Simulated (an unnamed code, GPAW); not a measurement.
# The basis that the transmission of a C chain with one Mg atom in line needs

Aim: T(E), conductance and thermopower of a C chain with one Mg atom in line, and what cheaper settings cost in accuracy.

Method: unnamed-code plane waves; Landauer transmission by layers, zero bias, in the first sound run; inputs show where later runs differ, in GPAW 26.7.0 and the unnamed code.

## (1) The structure

The cell holds 13 atoms: 12 C and 1 Mg. Cell: a = 9.000 Å, b = 9.000 Å, c = 18.137 Å, α = 90.0°, β = 90.0°, γ = 90.0°. Regions: left lead, 6 atoms (6 C); channel, 1 atom (1 Mg); right lead, 6 atoms (6 C). Vacuum lies along a and b. The structure is stacked along c, and the current runs across the ab planes.

## (2) Plane waves, PBE

A plane-wave run comes first: its basis does not favour the atoms, so it serves as the reference for the orbital bases.

The input, input.yaml:

```yaml
crystal:
  lattice:
    - [9.0, 0.0, 0.0]
    - [0.0, 9.0, 0.0]
    - [0.0, 0.0, 18.1368]
  atoms:
    - { symbol: C, position: [0.5, 0.5, 0.0352873715] }
    - { symbol: C, position: [0.5, 0.5, 0.1058621146] }
    - { symbol: C, position: [0.5, 0.5, 0.1764368577] }
    - { symbol: C, position: [0.5, 0.5, 0.2470116007] }
    - { symbol: C, position: [0.5, 0.5, 0.3175863438] }
    - { symbol: C, position: [0.5, 0.5, 0.3881610869] }
    - { symbol: Mg, position: [0.5, 0.5, 0.5] }
    - { symbol: C, position: [0.5, 0.5, 0.6118389131] }
    - { symbol: C, position: [0.5, 0.5, 0.6824136562] }
    - { symbol: C, position: [0.5, 0.5, 0.7529883993] }
    - { symbol: C, position: [0.5, 0.5, 0.8235631423] }
    - { symbol: C, position: [0.5, 0.5, 0.8941378854] }
    - { symbol: C, position: [0.5, 0.5, 0.9647126285] }
kpoints:
  mp_grid: { grid: [1, 1, 4] }
hamiltonian:
  xc: pbe
scf:
  occupations: { method: fermi_dirac, width: 0.1 }
output:
  transmission:
    leads: [[0, 1]]
    e_range: [-2, 2]
    de: 0.05
    kmesh: [1, 1]
    reduced_basis: true
  write_potential: true
  write_density: true
  volumetric_format: npy
  elf: true
```

On the command line:

```console
$ dft run input.yaml --threads 2 --pin off --max-ram 4096MiB --backend cpu --events-out ev --progress --plain --runs-dir out
```

Numbers of over 12 decimals in the logs are rounded to 6 here.

The log of the run:

```text
Engine: dft, x86_64-unknown-linux-gnu
Pseudopotentials: kind: paw
Pseudopotential: C, paw, valence charge 4, recommended cutoff 420 eV (normal), C.paw
Pseudopotential: Mg, paw, valence charge 10, recommended cutoff 420 eV (normal), Mg.paw
Functional definition: PBE
  parameter kappa = 0.804
  parameter beta = 0.066725
  exchange = pbe_x(kappa = kappa, mu = beta*pi^2/3)
  correlation = pbe_c(beta = beta)
Crystal: 13 atoms, lattice volume = 1469.081 Å³
Basis set: ecut = 420 eV, 28665 PW (Γ)
Bands: 42, of which v1, the nominal top of the filled ones, is band 29 counted from 1 (28 counted from 0)
Symmetry: 16 space group operations
Space group: P4/mmm (ITA 123), of the structure as read, at distance tolerance 1.1e-4 Å
k-points: 3 of 4
Non-local potential: C, projectors of the file, l = 0: 2, l = 1: 2, l = 2: 1
Non-local potential: Mg, projectors of the file, l = 0: 3, l = 1: 2, l = 2: 1
PAW form: soft (Blöchl's): semilocal exchange-correlation on the pseudo side does not see the compensation charge
PAW one-centre angular grid: C, 110 points (default); XC on 64 Gauss nodes
PAW one-centre angular grid: Mg, 110 points (default); XC on 64 Gauss nodes
Initial density: superposition of atomic densities (neutral atoms: chi_scale 0, normalization atom), corrected by the library's trained network
Initial wavefunctions: pseudopotential atomic-orbital guess
Functional: x = pbe(κ = 0.804, μ = 0.219515), c = pbe(β = 0.066725)
SCF iter   1: F=—  HF=-4921.811899 eV  |F-HF|=—  |Δ(HF+E_count)|=         —  Δρ=4.04e-3  dr2=6.95e-1  ethr=1.77e-3  ⟨swp⟩=15.3  Hψ=867  notcnv=0  defer=4
preconditioner: auto → Resta (q_TF=auto, 1.592 Å⁻¹)  ε∞=1.4  [insulator: Δε(μ)=1.385 eV  Ē_g=9.379 eV  σ=0.100 eV  W_gap=1.00  n_scr=100 (ndim 8)  ℏωp=6.1 eV  f_vac=0.784  D(μ)=0.05/eV (n_scr^D=0)  ε∞_Penn≈1.4  vacuum switching on, ρ_ref=6.4e-3 e/Å³]
SCF iter   2: F=—  HF=-4922.036410 eV  |F-HF|=—  |Δ(HF+E_count)|=   2.25e-1  Δρ=7.26e-3  dr2=2.86e0  ethr=1.20e-3  ⟨swp⟩=3.7  Hψ=248  notcnv=0  defer=12  recentre
SCF iter   3: F=—  HF=-4921.725589 eV  |F-HF|=—  |Δ(HF+E_count)|=   3.11e-1  Δρ=2.25e-3  dr2=1.83e-1  ethr=1.20e-3  ⟨swp⟩=3.7  Hψ=250  notcnv=0  defer=7
SCF iter   4: F=—  HF=-4921.711711 eV  |F-HF|=—  |Δ(HF+E_count)|=   1.39e-2  Δρ=6.62e-4  dr2=5.35e-3  ethr=3.16e-4  ⟨swp⟩=3.0  Hψ=227  notcnv=0  defer=8
SCF iter   5: F=—  HF=-4921.714440 eV  |F-HF|=—  |Δ(HF+E_count)|=   2.73e-3  Δρ=3.15e-4  dr2=1.65e-3  ethr=9.23e-6  ⟨swp⟩=2.0  Hψ=181  notcnv=0  defer=8
SCF iter   6: F=—  HF=-4921.715604 eV  |F-HF|=—  |Δ(HF+E_count)|=   1.16e-3  Δρ=9.35e-5  dr2=1.72e-4  ethr=2.85e-6  ⟨swp⟩=3.3  Hψ=221  notcnv=0  defer=8
SCF iter   7: F=—  HF=-4921.715689 eV  |F-HF|=—  |Δ(HF+E_count)|=   8.56e-5  Δρ=3.60e-5  dr2=1.98e-5  ethr=2.97e-7  ⟨swp⟩=2.0  Hψ=166  notcnv=0  defer=8
SCF iter   8: F=—  HF=-4921.715734 eV  |F-HF|=—  |Δ(HF+E_count)|=   4.44e-5  Δρ=1.35e-5  dr2=3.09e-6  ethr=3.42e-8  ⟨swp⟩=2.0  Hψ=213  notcnv=0  defer=8
SCF iter   9: F=—  HF=-4921.715733 eV  |F-HF|=—  |Δ(HF+E_count)|=   8.07e-7  Δρ=5.50e-6  dr2=2.52e-7  ethr=5.33e-9  ⟨swp⟩=2.0  Hψ=186  notcnv=0  defer=8
SCF iter  10: F=-4921.715735 eV  HF=-4921.715734 eV  |F-HF|=9.26e-7  |Δ(HF+E_count)|=   1.10e-6  Δρ=2.53e-6  dr2=6.89e-8  ethr=1.72e-10  ⟨swp⟩=19.0  Hψ=556  notcnv=0
SCF 1 converged in 10 iterations: F = -4921.715735 eV  dr2 = 6.89e-8
  greatest PAW one-centre occupation: 1.000 electrons in one spin orbital (limit 2), on the Mg atom at site 6 (counted from 0), in its partial waves of l = 1
transmission: 23 of 138 steps passed
transmission: 46 of 138 steps passed
[...]
transmission: 138 of 138 steps passed
WARN: The output density's exchange-correlation potential varies sharply where the density is thin. Do not read a vacuum level from v_tot or v_xc, or from such a field of the output density. On a cell that repeats whose density bears no net charge and no dipole along the vacuum's axis use v_es (v_loc + v_h of the components); under efield.dipole_correction with no amplitude use v_es + v_field, which holds any externa [...]
SCF converged after 10 iterations
Free energy (F): -4921.715735 eV
Harris-Foulkes:  -4921.715734 eV  (|F-HF|=9.26e-7)
Internal energy: -4921.710040 eV  (E = F + TS)
E sigma→0 (E₀):  -4921.712888 eV
Entropy (-TS):   -0.005695 eV (-0.438 meV/atom)
Fermi energy:    -3.757291 eV
--- Per-component energies (eV) ---
  E_band       = -1016.721030
  E_kinetic    = 1130.605414
  E_local      = -9070.824521  (includes V_loc(G=0)·N_el)
  E_nonlocal   = 431.011395
  E_hartree    = 3664.010628
  E_xc         = -588.096442
  E_vxc        = -726.749726  (∫ρ·V_xc dr)
  E_paw        = -1484.135656  (= ΣΔE_a)
  E_vpaw       = -108.784576  (= ΣTr[D̂ρ^β])
  E_aug_tail   = 0.000091  (compensation charges beyond the density's cutoff)
  E_ewald      = 995.719052
  E_smearing   = -0.005695  (= −TS)
  E_closure    = 0.000000  (closes the sum)
  Σ components = -4921.715735   (vs F -4921.715735, Δ=0.00e0)
--- Band table (eV) ---
  k-point 0: bands = [... 25 lower, -5.8152, -5.8152, -4.4164, -4.4164, -3.1305, -3.1305, -1.1677, -1.1677, ... 9 higher]
  k-point 1: bands = [... 25 lower, -5.7955, -5.7955, -4.4640, -4.4640, -3.0353, -3.0353, -1.4337, -1.4337, ... 9 higher]
  k-point 2: bands = [... 25 lower, -5.7752, -5.7752, -4.5092, -4.5092, -2.9313, -2.9313, -1.6353, -1.6353, ... 9 higher]
--- Transmission ---
  basis      : 717 plane waves across, 23 finite elements along
  points     : 1, standing for a mesh of 1 x 1
  energies   : 81 from -2.000000 to 2.000000 eV about the Fermi level, 0.050000 eV apart; the leads are filled to 0.000000 eV, and channels, transmission and decay are at 0.000000 eV
  crystal 0  : C1, at the sites [0, 1], period 1.2800 Å, over 15.36 Å; its Hamiltonian steps by up to 16.5 meV
    offset         : up to 0.0000 Å between an atom of the period and one for which it stands
    channels       : 2.000000e0 a spin
    conductance    : none, the energies end too early or step too widely for 300 K: set another output.transmission.e_range or a lower de, or, where they end at an eighth of basis.ecutwfc, a higher one
  junction   : crystal 0 to crystal 0, 0.53 to 17.39 Å
    transmission   : 4.562668e-2 a spin
    error estimate : 5.433138e-6 a spin from the reduction of the transverse basis, at the most 3.904972e-5 at 2.000000 eV
    conductance    : none, the energies end too early or step too widely for 300 K: set another output.transmission.e_range or a lower de, or, where they end at an eighth of basis.ecutwfc, a higher one
```

Run time: 42 s. Hardware: 2 threads of Intel Xeon Platinum 8175M at 2.50GHz (Skylake/Cascade Lake), shared host; peak memory 1.4 GiB.

In the SCF lines HF is the Harris–Foulkes energy and dr2 the Hartree energy of the density residual, in eV; the loop may stop once dr2 is under the threshold and the program's other checks hold. Hψ counts applications of the Hamiltonian.

Numbers from this step:

| Item | Value |
| --- | --- |
| free energy | -4921.7157 eV |
| smearing term TS | 0.005695 eV |
| symmetry operations | 16 |
| lead level | 0 eV from the Fermi level |
| transmission at the Fermi level (one spin) | 0.04563 |
| open channels of the lead at the Fermi level (one spin) | 2 |
| step of the potential along the lead | 16.5 meV |
| offset of the lead | 0 Å |

One spin. Transmission, zone mean against energy, zero at the Fermi level:

| energy (eV) | transmission, zone mean |
| --- | --- |
| -2.000 | 0.00505 |
| -1.800 | 0.00633 |
| -1.600 | 0.00799 |
| -1.400 | 0.0101 |
| -1.200 | 0.0129 |
| -1.000 | 0.0164 |
| -0.800 | 0.0206 |
| -0.600 | 0.0257 |
| -0.400 | 0.0315 |
| -0.200 | 0.0382 |
| 0.000 | 0.0456 |
| 0.200 | 0.0539 |
| 0.400 | 0.0632 |
| 0.600 | 0.0738 |
| 0.800 | 0.0863 |
| 1.000 | 0.101 |
| 1.200 | 0.120 |
| 1.400 | 0.143 |
| 1.600 | 0.173 |
| 1.800 | 0.212 |
| 2.000 | 0.262 |

One spin. The open channels, zone mean stays at 2 for energy from -2 to 2 eV.

Crystal 0, spin -, k parallel (0, 0); distinct values, listed up to 1.5 1/Å. Im kz of the slowest decaying states against energy, zero at the Fermi level:

| energy (eV) | decay 1 (Å⁻¹) | decay 2 (Å⁻¹) | decay 3 (Å⁻¹) | decay 4 (Å⁻¹) |
| --- | --- | --- | --- | --- |
| -2.00 | 0.877 | 1.28 | 1.44 | 1.45 |
| -1.85 | 0.878 | 1.27 | 1.43 | 1.44 |
| -1.70 | 0.879 | 1.25 | 1.41 | 1.42 |
| -1.50 | 0.880 | 1.23 | 1.40 | 1.40 |
| -1.35 | 0.880 | 1.21 | 1.38 | 1.39 |
| -1.20 | 0.880 | 1.20 | 1.37 | 1.37 |
| -1.05 | 0.880 | 1.18 | 1.35 | 1.36 |
| -0.90 | 0.88 | 1.16 | 1.34 | 1.35 |
| -0.70 | 0.879 | 1.14 | 1.32 | 1.33 |
| -0.55 | 0.878 | 1.12 | 1.30 | 1.31 |
| -0.40 | 0.877 | 1.10 | 1.29 | 1.30 |
| -0.25 | 0.876 | 1.08 | 1.27 | 1.28 |
| -0.10 | 0.875 | 1.06 | 1.26 | 1.26 |
| 0.00 | 0.873 | 1.05 | 1.25 | 1.25 |
| 0.10 | 0.872 | 1.04 | 1.24 | 1.24 |
| 0.25 | 0.870 | 1.02 | 1.22 | 1.23 |
| 0.40 | 0.868 | 1.000 | 1.20 | 1.21 |
| 0.55 | 0.865 | 0.979 | 1.19 | 1.19 |
| 0.70 | 0.863 | 0.959 | 1.17 | 1.18 |
| 0.90 | 0.859 | 0.930 | 1.15 | 1.16 |
| 1.05 | 0.855 | 0.908 | 1.13 | 1.14 |
| 1.20 | 0.852 | 0.886 | 1.11 | 1.12 |
| 1.35 | 0.848 | 0.862 | 1.09 | 1.10 |
| 1.50 | 0.839 | 0.844 | 1.08 | 1.08 |
| 1.70 | 0.806 | 0.838 | 1.05 | 1.06 |
| 1.85 | 0.780 | 0.834 | 1.03 | 1.04 |
| 2.00 | 0.754 | 0.829 | 1.01 | 1.02 |

Crystal 0, spin -, k parallel (0, 0). Table of Re kz of states that move upwards, channel 1 = channel 2 by energy, zero at the Fermi level:

energy (eV), Re kz of states that move upwards, channel 1 = channel 2 (Å⁻¹) and a bar from the least value:
```
    -2.00       0.98 
    -1.85       1.00 #
    -1.70       1.03 ###
    -1.60       1.04 ####
    -1.45       1.06 #####
    -1.30       1.08 ######
    -1.15       1.10 #######
    -1.05       1.11 ########
    -0.90       1.13 #########
    -0.75       1.15 ###########
    -0.60       1.17 ############
    -0.50       1.18 #############
    -0.35       1.20 ##############
    -0.20       1.22 ###############
    -0.05       1.23 ################
     0.00       1.24 ################
     0.05       1.25 #################
     0.20       1.26 ##################
     0.35       1.28 ###################
     0.50       1.30 ####################
     0.60       1.31 #####################
     0.75       1.32 ######################
     0.90       1.34 #######################
     1.05       1.36 ########################
     1.15       1.37 ########################
     1.30       1.38 #########################
     1.45       1.40 ##########################
     1.60       1.42 ###########################
     1.70       1.43 ############################
     1.85       1.44 #############################
     2.00       1.46 ##############################
```

The electrostatic potential energy of an electron (with the applied field's), less the Fermi level, planar mean oscillates, so the rows of the table below give means over windows of 1.31 Å about each position, cut where the curve ends. Its maxima inside the range that stand out by 2 % of the span (Å: eV): 1.3: 4.53, 2.6: 4.44, 3.8: 4.43, 5.1: 4.30, 6.4: 4.26, 7.7: 3.94, 10.4: 3.94, 11.8: 4.26, 13.1: 4.30, 14.4: 4.43, 15.5: 4.44, 16.8: 4.53. Its minima: 0.6: 3.85, 1.9: 3.83, 3.2: 3.78, 4.5: 3.70, 5.8: 3.63, 7.1: 3.41, 9.1: 1.93, 11.0: 3.41, 12.3: 3.63, 13.6: 3.70, 14.9: 3.78, 16.3: 3.83, 17.6: 3.85.

The electrostatic potential energy of an electron (with the applied field's), less the Fermi level, planar mean by z; means over each step:

| z (Å) | electrostatic potential energy of an electron (with the applied field's), less the Fermi level, planar mean (eV) |
| --- | --- |
| 0.66 | 4.18 |
| 1.97 | 4.15 |
| 3.28 | 4.12 |
| 4.58 | 4.03 |
| 5.90 | 3.95 |
| 7.21 | 3.71 |
| 8.52 | 2.87 |
| 9.82 | 3.17 |
| 11.13 | 3.76 |
| 12.45 | 3.95 |
| 13.76 | 4.05 |
| 15.06 | 4.12 |
| 16.38 | 4.16 |
| 17.69 | 4.08 |

Table of valence density, planar mean by z:

| z (Å) | valence density, planar mean (e/Å³) |
| --- | --- |
| 0.0 | 0.0378 |
| 0.5 | 0.0382 |
| 1.0 | 0.0396 |
| 1.5 | 0.0395 |
| 2.0 | 0.0380 |
| 2.5 | 0.0378 |
| 3.0 | 0.0382 |
| 3.5 | 0.0397 |
| 4.0 | 0.0396 |
| 4.5 | 0.0380 |
| 5.0 | 0.0377 |
| 5.5 | 0.0378 |
| 6.0 | 0.0406 |
| 6.5 | 0.0405 |
| 7.0 | 0.0388 |
| 7.5 | 0.0322 |
| 8.0 | 0.0149 |
| 8.5 | 0.0186 |
| 9.0 | 0.154 |
| 9.5 | 0.0417 |
| 10.0 | 0.0120 |
| 10.5 | 0.0269 |
| 11.0 | 0.0386 |
| 11.5 | 0.0405 |
| 12.0 | 0.0412 |
| 12.5 | 0.0376 |
| 13.0 | 0.0374 |
| 13.5 | 0.0382 |
| 14.0 | 0.0398 |
| 14.5 | 0.0397 |
| 15.0 | 0.0380 |
| 15.5 | 0.0378 |
| 16.0 | 0.0384 |
| 16.5 | 0.0395 |
| 17.0 | 0.0393 |
| 17.5 | 0.0381 |

Electrostatic potential energy in the ca plane at fractional y = 0.500, with atoms of C and Mg within 0.2 Å of it. With pseudopotentials it is smooth inside the atoms' cores, unlike the true potential.

Values in eV, 11 rows by 16 columns, each cell a mean:
```
  1   1   1   1   1   1   1   0   0   1   1   1   1   1   1   1
  1   1   1   1   1   1   1   0   0   1   1   1   1   1   1   1
  1   1   1   1   1   1   1   0  -1   0   1   1   1   1   1   1
  1   1   1   1   1   1   0  -3  -3   0   1   1   1   1   1   1
-16 -15 -15 -14 -15 -14 -14 -14 -18 -12 -14 -15 -15 -16 -16 -16
-50 -48 -47 -47 -47 -47 -45 -30 -40 -36 -46 -47 -47 -49 -51 -51
 -7  -7  -7  -6  -7  -6  -6  -9 -12  -5  -6  -6  -6  -7  -7  -7
  1   1   1   1   1   1   1  -2  -2   0   1   1   1   1   1   1
  1   1   1   1   1   1   1   0   0   0   1   1   1   1   1   1
  1   1   1   1   1   1   1   0   0   1   1   1   1   1   1   1
  1   1   1   1   1   1   1   0   0   1   1   1   1   1   1   1
```
Columns run along c (18.1 Å; values clipped at the 3rd and 97th percentile), rows up along a (9.0 Å). Atoms in or near the plane, at fractional coordinates: C at (0.04, 0.50), C at (0.11, 0.50), C at (0.18, 0.50), C at (0.25, 0.50), C at (0.32, 0.50), C at (0.39, 0.50), Mg at (0.50, 0.50), C at (0.61, 0.50), C at (0.68, 0.50), C at (0.75, 0.50), C at (0.82, 0.50), C at (0.89, 0.50), C at (0.96, 0.50).

Valence density in the ca plane at fractional y = 0.500, with atoms of C and Mg within 0.2 Å of it. It is the smooth field of the valence electrons, not physical close to the nuclei.

Ten steps, logarithmic in the rise over the least value, from '0' (0 e/Å³) to '9' (19 e/Å³), each cell a mean:
```
00000000000000000000000000000000000000000000
00000000000000000000000000000000000000000000
00000000000000000000000000000000000000000000
00000000000000000000000000000000000000000000
00000000000000000000000000000000000000000000
00000000000000000000000000000000000000000000
00000000000000000000000000000000000000000000
11111111111111111110000000111111111111111111
23323323333322333321123112233332233332233332
44444444444444444442378523444444444444444444
55555555555555555443489624455555555555555555
44444444444444444432256313344444444444444444
12222212222211222211000001122221122221122221
00000000000000000000000000000000000000000000
00000000000000000000000000000000000000000000
00000000000000000000000000000000000000000000
00000000000000000000000000000000000000000000
00000000000000000000000000000000000000000000
00000000000000000000000000000000000000000000
00000000000000000000000000000000000000000000
00000000000000000000000000000000000000000000
```
Columns run along c (18.1 Å), rows up along a (9.0 Å). Atoms in or near the plane, at fractional coordinates: C at (0.04, 0.50), C at (0.11, 0.50), C at (0.18, 0.50), C at (0.25, 0.50), C at (0.32, 0.50), C at (0.39, 0.50), Mg at (0.50, 0.50), C at (0.61, 0.50), C at (0.68, 0.50), C at (0.75, 0.50), C at (0.82, 0.50), C at (0.89, 0.50), C at (0.96, 0.50).

ELF in the ca plane at fractional y = 0.500, with atoms of C and Mg within 0.2 Å of it. It is the smooth field of the valence electrons, not physical close to the nuclei.

Values, 11 rows by 16 columns, each cell a mean:
```
0.00 0.00 0.00 0.00 0.00 0.00 0.00 0.00 0.00 0.00 0.00 0.00 0.00 0.00 0.00 0.00
0.00 0.00 0.00 0.00 0.00 0.00 0.01 0.00 0.00 0.01 0.00 0.00 0.00 0.00 0.00 0.00
0.02 0.02 0.01 0.03 0.01 0.04 0.10 0.05 0.03 0.11 0.05 0.01 0.02 0.02 0.02 0.02
0.24 0.28 0.22 0.30 0.20 0.31 0.46 0.27 0.18 0.49 0.33 0.20 0.29 0.23 0.26 0.25
0.66 0.69 0.67 0.71 0.66 0.70 0.74 0.37 0.26 0.78 0.71 0.66 0.70 0.66 0.67 0.67
0.54 0.56 0.60 0.61 0.61 0.59 0.58 0.41 0.31 0.66 0.62 0.62 0.59 0.55 0.53 0.53
0.61 0.64 0.60 0.66 0.59 0.65 0.73 0.36 0.23 0.77 0.66 0.58 0.65 0.60 0.63 0.62
0.14 0.17 0.13 0.19 0.12 0.21 0.35 0.21 0.14 0.38 0.23 0.12 0.18 0.14 0.16 0.15
0.01 0.01 0.01 0.01 0.01 0.02 0.06 0.03 0.02 0.07 0.03 0.01 0.01 0.01 0.01 0.01
0.00 0.00 0.00 0.00 0.00 0.00 0.01 0.00 0.00 0.01 0.00 0.00 0.00 0.00 0.00 0.00
0.00 0.00 0.00 0.00 0.00 0.00 0.00 0.00 0.00 0.00 0.00 0.00 0.00 0.00 0.00 0.00
```
Columns run along c (18.1 Å), rows up along a (9.0 Å). Atoms in or near the plane, at fractional coordinates: C at (0.04, 0.50), C at (0.11, 0.50), C at (0.18, 0.50), C at (0.25, 0.50), C at (0.32, 0.50), C at (0.39, 0.50), Mg at (0.50, 0.50), C at (0.61, 0.50), C at (0.68, 0.50), C at (0.75, 0.50), C at (0.82, 0.50), C at (0.89, 0.50), C at (0.96, 0.50).

T at the Fermi level is 0.0456 of 2 open channels a spin.

(Part 1 of 3 ends here.)

[Logs are printed without paths, hosts, clocks, repeated set-up lines and the standing remarks that a program may print on its own settings, such as how far it seeks lower states.]

[Hosts, paths, dates, database ids (printed as entryN), source tags and the programs' standing remarks are cut or masked in the printed files.]
